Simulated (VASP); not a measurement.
# Sm (Pm-3m) in VASP: notebook, part 2 of 2

VASP 6.6.1.

## (3) Electric field gradients, PBE, collinear spin, typed start

INCAR reads:

```
SYSTEM = Sm
  ALGO = Normal
  EDIFF = 1E-8
  ENCUT = 520
  GGA = PE
  ISIF = 2
  ISMEAR = -1
  ISPIN = 2
  LASPH = .TRUE.
  LCHARG = .FALSE.
  LEFG = .TRUE.
  LMAXMIX = 6
  LORBIT = 11
  LREAL = .FALSE.
  LWAVE = .FALSE.
  MAGMOM = 5
  NBANDS = 18
  NELM = 150
  PREC = Accurate
  SIGMA = 0.08
```

KPOINTS reads:

```
k-points
0
G
  11 11 11
  0 0 0
```

POSCAR reads:

```
Sm
1.0
    3.3695265129      0.0000000000      0.0000000000
    0.0000000000      3.3695265129      0.0000000000
    0.0000000000      0.0000000000      3.3695265129
Sm
1
Direct
    0.0000000000      0.0000000000      0.0000000000
```

Potentials or basis: VASP PAW PBE potentials, release 64 (Sm).

The run is started by

```bash
cat potpaw_PBE.64/Sm/POTCAR > POTCAR
mpirun -np 1 vasp_std > vasp.out
```

OUTCAR:

```text
SYSTEM = Sm
   EDIFF = 1E-8
   ENCUT = 520
   GGA = PE
   ISIF = 2
   ISMEAR = -1
   ISPIN = 2
   LASPH = .TRUE.
   LORBIT = 11
   LREAL = .FALSE.
   NELM = 150
   PREC = Accurate

 ion  position               nearest neighbor table
   1  0.000  0.000  0.000-

  LATTYP: Found a simple cubic cell.
 ALAT       =     3.3695265129

  Lattice vectors:

 A1 = (   3.3695265129,   0.0000000000,   0.0000000000)
 A2 = (   0.0000000000,   3.3695265129,   0.0000000000)
 A3 = (   0.0000000000,   0.0000000000,   3.3695265129)

Analysis of symmetry for initial positions (statically):
=====================================================================
 Subroutine PRICEL returns:
 Original cell was already a primitive cell.

 Routine SETGRP: Setting up the symmetry group for a
 simple cubic supercell.

 Subroutine GETGRP returns: Found 48 space group operations
 (whereof 48 operations were pure point group operations)
 out of a pool of 48 trial point group operations.

The static configuration has the point symmetry O_h .

Analysis of symmetry for dynamics (positions and initial velocities):
=====================================================================
 Subroutine PRICEL returns:
 Original cell was already a primitive cell.

 Routine SETGRP: Setting up the symmetry group for a
 simple cubic supercell.

 Subroutine GETGRP returns: Found 48 space group operations
 (whereof 48 operations were pure point group operations)
 out of a pool of 48 trial point group operations.

The dynamic configuration has the point symmetry O_h .
[... 680 lines left out ...]
      2     -14.9572      1.00000
      3     -14.9572      1.00000
      4     -14.9572      1.00000
      5      -0.7768      1.00000
      6       3.0328      0.00016
[... 493 lines left out ...]
     17       9.1969      0.00000
     18      11.8769      0.00000

 [... further k-points ...]

------------------------ aborting loop because EDIFF is reached ----------------------------------------

  FORCE on cell =-STRESS in cart. coord.  units (eV):
  Direction    XX          YY          ZZ          XY          YZ          ZX
  --------------------------------------------------------------------------------------
  -------------------------------------------------------------------------------------
  Total       -0.0366077     -0.0366077     -0.0366077     -0.0000000     -0.0000000     -0.0000000
  in kB       -1.5331229     -1.5331229     -1.5331229     -0.0000000     -0.0000000     -0.0000000
  external PRESSURE =      -1.5331229 kB  Pullay stress =       0.0000000 kB

 VOLUME and BASIS-vectors are now :
 -----------------------------------------------------------------------------
  energy-cutoff  :      520.00
  volume of cell :       38.26
      direct lattice vectors                 reciprocal lattice vectors
     3.369526513  0.000000000  0.000000000     0.296777602  0.000000000  0.000000000
     0.000000000  3.369526513  0.000000000     0.000000000  0.296777602  0.000000000
     0.000000000  0.000000000  3.369526513     0.000000000  0.000000000  0.296777602

 POSITION                                       TOTAL-FORCE (eV/Angst)
 -----------------------------------------------------------------------------------
      0.00000      0.00000      0.00000         0.000000      0.000000      0.000000
 -----------------------------------------------------------------------------------
    total drift:                               -0.000000     -0.000000     -0.000000

  FREE ENERGIE OF THE ION-ELECTRON SYSTEM (eV)
  ---------------------------------------------------
  free  energy   TOTEN  =        -8.9639512916 eV

  energy  without entropy=       -8.8018463182  energy(sigma->0) =       -8.88289880

 Electric field gradients (V/A^2)
---------------------------------------------------------------------
 ion       V_xx      V_yy      V_zz      V_xy      V_xz      V_yz
---------------------------------------------------------------------
   1      -0.000     0.000     0.000    -0.000    -0.000     0.000
---------------------------------------------------------------------

 Electric field gradients after diagonalization (V/A^2)
 (convention: |V_zz| > |V_xx| > |V_yy|)
----------------------------------------------------------------------
 ion       V_xx      V_yy      V_zz     asymmetry (V_yy - V_xx)/ V_zz
----------------------------------------------------------------------
   1      -0.000     0.000     0.000       0.254
----------------------------------------------------------------------

           NMR quadrupolar parameters

 Cq : quadrupolar parameter    Cq=e*Q*V_zz/h
 eta: asymmetry parameters     (V_yy - V_xx)/ V_zz
 Q  : nuclear electric quadrupole moment in mb (millibarn)
----------------------------------------------------------------------
 ion       Cq(MHz)       eta       Q (mb)
----------------------------------------------------------------------
   1       0.000       0.254       1.000
----------------------------------------------------------------------

 total charge

# of ion       s       p       d       f       tot
--------------------------------------------------
    1        2.070   5.613   0.441   5.568  13.693

 magnetization (x)

# of ion       s       p       d       f       tot
--------------------------------------------------
    1        0.002  -0.087   0.209   5.559   5.684
```

Wall time 94 s (1 thread of AMD EPYC 9R45 (Zen 5), shared host); peak memory 0.19 GiB.

What came out:

```yaml
Free_energy: -8.9640 eV
Pressure: -0.2 GPa
Band_gap_on_the_k_mesh: none (metal or under the smearing width)
Net_moment: 6.30 μB per cell
Site_moments: Sm +5.68 μB
Valence_electrons_inside_the_program's_atomic_spheres: Sm 13.69
```

Electric field gradients, principal values (V/Å²):
```
atom    Vxx    Vyy    Vzz
1 Sm  0.000  0.000  0.000
```

Caveat: the magnetic or orbital state may not be the lowest; spin-orbit coupling is left out, which moves the levels of the heavy elements. The state reached can hang on the start; a lower one may exist.
